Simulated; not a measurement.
A single-point calculation of Bi2Se2Te built on the tetradymite prototype with the program, at the level HSE06. The geometry is the r2SCAN+rVV10 minimum.

input.yaml:
```yaml
crystal:
  lattice:
    - [2.1169773038, 1.2222374162, 9.9305034645]
    - [-2.1169773038, 1.2222374162, 9.9305034645]
    - [0.0, -2.4444748325, 9.9305034645]
  atoms:
    - { symbol: Bi, position: [0.4044051029, 0.4044051029, 0.4044051029] }
    - { symbol: Bi, position: [0.5955948971, 0.5955948971, 0.5955948971] }
    - { symbol: Se, position: [0.2117212253, 0.2117212253, 0.2117212253] }
    - { symbol: Se, position: [0.7882787747, 0.7882787747, 0.7882787747] }
    - { symbol: Te, position: [0.0, 0.0, 0.0] }
kpoints:
  mp_grid: { grid: [4, 4, 4] }
  band_path:
    path:
      - [0.0, 0.0, 0.0]
      - [0.5, 0.5, 0.5]
      - [0.823234357, 0.176765643, 0.5]
      - [0.5, -0.176765643, 0.176765643]
      - [0.5, 0.0, 0.0]
      - [0.3383828215, -0.3383828215, 0.0]
      - [0.6616171785, 0.0, 0.3383828215]
      - [0.5, 0.0, 0.5]
    npoints: 1
hamiltonian:
  xc: hse06
scf:
  occupations: { method: fixed }
  n_extra_bands: 5
output:
  forces: true
  stress: true
  eigenvalues: true
  write_density: true
  write_potential: true
  elf: true
  volumetric_format: npy
```

Run as `dft run input.yaml --threads 4 --pin off --max-ram 7372MiB --backend cpu --events-out ev --progress --plain --runs-dir out`.

Q: It ran on 4 threads of Arm Neoverse N1 (shared host), load about 0.3 per core. About how long did it take, and what peak of host memory did it reach?

A: About 4.5 min, with a peak of 3.4 GiB.

What the program printed (shortened):
```
scf.n_extra_bands = 5 over 39 filled bands (N_el = 78.0): the run solves 44 bands
Functional definition: HSE06
Crystal: 5 atoms, lattice volume = 154.168 Å³
Basis set: ecut = 420 eV, 3009 PW (Γ), FFT grids on a1−a2, a2, −a2+a3
Symmetry: 12 space group operations
Space group: R-3m (ITA 166)
k-points: 13 of 64
[warm-up without exact exchange]
SCF iter   1: HF=-42712.733200 eV  Δρ=1.40e-3  dr2=5.05e-3
SCF iter   2: HF=-42712.736408 eV  Δρ=1.10e-3  dr2=1.21e-2
SCF iter   3: HF=-42712.736465 eV  Δρ=8.86e-4  dr2=1.14e-2
SCF iter   4: HF=-42712.735435 eV  Δρ=3.95e-4  dr2=1.75e-3
SCF iter   5: HF=-42712.735349 eV  Δρ=1.02e-4  dr2=9.33e-5
SCF iter   6: HF=-42712.735344 eV  Δρ=3.21e-5  dr2=1.37e-6
SCF 1 stopped early in 6 iterations: F = -42712.735344 eV  dr2 = 1.37e-6
[exact exchange on]
Exchange kernel: α = 0.2500, screened, ω = 0.2079 Å⁻¹, Wigner–Seitz truncation, v(0) = 1039.7978 eV·Å³, q-mesh 4×4×4
SCF iter   1: HF=-42727.462426 eV  Δρ=4.65e-3  dr2=4.81e-2
SCF iter   2: HF=-42727.454689 eV  Δρ=3.40e-3  dr2=8.48e-2
SCF iter   3: HF=-42727.450048 eV  Δρ=2.15e-3  dr2=5.42e-2
SCF iter   4: HF=-42727.443672 eV  Δρ=1.03e-3  dr2=8.78e-3
SCF iter   5: HF=-42727.459299 eV  Δρ=9.76e-4  dr2=2.99e-3
SCF iter   6: HF=-42727.458711 eV  Δρ=3.00e-4  dr2=2.73e-4
SCF iter   7: HF=-42727.459184 eV  Δρ=1.64e-4  dr2=1.84e-4
SCF iter   8: HF=-42727.459156 eV  Δρ=2.99e-5  dr2=7.87e-6
SCF iter   9: HF=-42727.459179 eV  Δρ=4.15e-5  dr2=1.72e-5
SCF iter  10: HF=-42727.459177 eV  Δρ=3.78e-6  dr2=4.98e-7
SCF 2 stopped early in 10 iterations: F = -42727.459176 eV  dr2 = 4.98e-7
hybrid outer 1: dexx = +1.904e-2 eV, tail = 1.56e-4 eV
SCF iter   1: HF=-42727.459124 eV  Δρ=4.66e-5  dr2=5.83e-6
SCF iter   2: HF=-42727.459125 eV  Δρ=2.09e-5  dr2=4.55e-7
SCF iter   3: HF=-42727.459127 eV  Δρ=1.34e-5  dr2=2.98e-7
SCF iter   4: HF=-42727.459127 eV  Δρ=3.02e-6  dr2=1.24e-8
SCF iter   5: HF=-42727.459127 eV  Δρ=1.04e-6  dr2=3.10e-9
SCF iter   6: HF=-42727.459127 eV  Δρ=3.17e-7  dr2=2.32e-10
SCF 3 converged in 6 iterations: F = -42727.459127 eV  dr2 = 2.32e-10
hybrid outer 2: dexx = +1.436e-6 eV, tail = 4.49e-8 eV, Δε = 2.22e-3 eV, ΔF = 9.23e-3 eV/Å
SCF iter   1: HF=-42727.459127 eV  Δρ=1.30e-6  dr2=2.63e-9
SCF iter   2: HF=-42727.459127 eV  Δρ=2.31e-7  dr2=1.47e-10
SCF 4 converged in 2 iterations: F = -42727.459127 eV  dr2 = 1.47e-10
hybrid outer 3: dexx = +6.542e-10 eV, tail = 3.49e-10 eV, Δε = 5.78e-5 eV, ΔF = 1.89e-4 eV/Å
NSCF: frozen V_eff on 8 k-points
hybrid SCF converged: 3 outer / 18 inner (+6 warm-up)
Free energy (F): -42727.459127 eV
Fermi energy:    8.271692 eV
--- Forces (eV/Å), atoms counted from 1 ---
  atom   1  Bi      0.00000      0.00000    -0.00133
  atom   2  Bi      0.00000      0.00000      0.00133
  atom   3  Se      0.00000      0.00000      0.18887
  atom   4  Se      0.00000      0.00000    -0.18887
  atom   5  Te      0.00000      0.00000      0.00000
--- Stress (GPa, compression-positive) ---
       -0.028203       0.000000       0.000000
        0.000000      -0.028203       0.000000
        0.000000       0.000000       0.033152
  P = ⅓ Tr σ = -0.0078 GPa (-0.078 kbar)
--- Band table (eV; the first three rows and the last of 13) ---
  k-point 0: bands = […, 6.2296, 6.3807, 6.3807, 7.6579, 7.6579, 8.2717, 9.4554, 10.1183, 10.1183, 11.1664, …]
  k-point 1: bands = […, 5.3633, 5.7452, 6.5835, 7.2680, 7.4559, 7.8714, 10.1052, 10.5537, 10.9033, 11.8490, …]
  k-point 2: bands = […, 4.9388, 5.0298, 5.3225, 6.2378, 7.3485, 7.7911, 9.7071, 10.7123, 11.8272, 12.0223, …]
  k-point 12: bands = […, 6.4421, 6.4421, 6.7919, 7.5879, 7.5879, 8.0953, 9.5929, 10.4060, 10.4060, 11.0693, …]
```

The rows of the band table are 0: (0, 0, 0) = Γ, 1: (0, 0, 1/4), 2: (0, 0, -1/2) = L, 12: (-1/2, -1/2, -1/2) = T.

bands.tsv, columns around the gap (it counts bands from 0):
```tsv
# k_distance	band_34	band_35	band_36	band_37	band_38	band_39	band_40	band_41	band_42
# fermi_ev = 8.271692
# [0, 0, 0] at k_distance = 0.000000
# [0.5, 0.5, 0.5] at k_distance = 0.316358
# [0.823234357, 0.176765643, 0.5] at k_distance = 1.275717
# [0.5, -0.176765643, 0.176765643] at k_distance = 1.492918
# [0.5, 0, 0] at k_distance = 2.017558
# [0.3383828215, -0.3383828215, 0] at k_distance = 2.530835
# [0.6616171785, 0, 0.3383828215] at k_distance = 2.743332
# [0.5, 0, 0.5] at k_distance = 3.223011
# levels_relative_to = fermi_ev
0.000	-1.891	-1.891	-0.614	-0.614	0.000	1.184	1.847	1.847	2.895
0.316	-1.830	-1.480	-0.684	-0.684	-0.176	1.321	2.134	2.134	2.798
1.276	-3.417	-2.796	-1.670	-0.923	-0.601	2.337	2.648	3.264	4.704
1.493	-3.417	-2.796	-1.670	-0.923	-0.601	2.337	2.648	3.264	4.704
2.018	-3.242	-2.949	-2.034	-0.923	-0.481	1.435	2.441	3.556	3.751
2.531	-3.121	-3.076	-1.582	-1.056	-0.583	2.313	2.916	3.076	4.931
2.743	-3.121	-3.076	-1.582	-1.056	-0.583	2.313	2.916	3.076	4.931
3.223	-2.832	-1.803	-1.696	-1.223	-1.005	1.925	2.318	3.045	3.769
```
In order the rows are Γ, T, H₂, H₀, L, S₀, S₂, F.

Planar averages along the third cell vector, from rho_z.tsv and v_z.tsv (valence density with its augmentation; electrostatic potential energy of an electron, of which only differences have a meaning):
```csv
z (Å),ρ (e/Å³),v_es (eV)
0.00,0.491,9.28
0.34,0.481,9.17
0.68,0.459,8.83
1.02,0.454,8.33
1.36,0.490,7.77
1.70,0.564,7.22
2.05,0.630,6.69
2.39,0.635,6.14
2.73,0.578,5.56
3.07,0.506,4.93
3.41,0.460,4.27
3.75,0.446,3.68
4.09,0.452,3.20
4.43,0.467,2.84
4.77,0.479,2.63
5.11,0.484,2.56
5.45,0.479,2.63
5.80,0.467,2.84
6.14,0.452,3.20
6.48,0.446,3.68
6.82,0.460,4.27
7.16,0.506,4.93
7.50,0.578,5.56
7.84,0.635,6.14
8.18,0.630,6.69
8.52,0.564,7.22
8.86,0.490,7.77
9.20,0.454,8.33
9.55,0.459,8.83
9.89,0.481,9.17
```

The HSE06 gap is direct at Γ: 1.18 eV. The gap is the least over the mesh and the extra points. The mean stress, 0.0 GPa, is small, and the program warns that its thresholds are loose for a hybrid's stress. The largest force is 0.19 eV/Å.

Spin-unpolarised throughout. Whether this structure exists isn't addressed.

Spin-orbit coupling is left out; in compounds of Pb, Bi, Tl or Hg it can lower a gap by up to about 1 eV, split its edges or invert the bands.
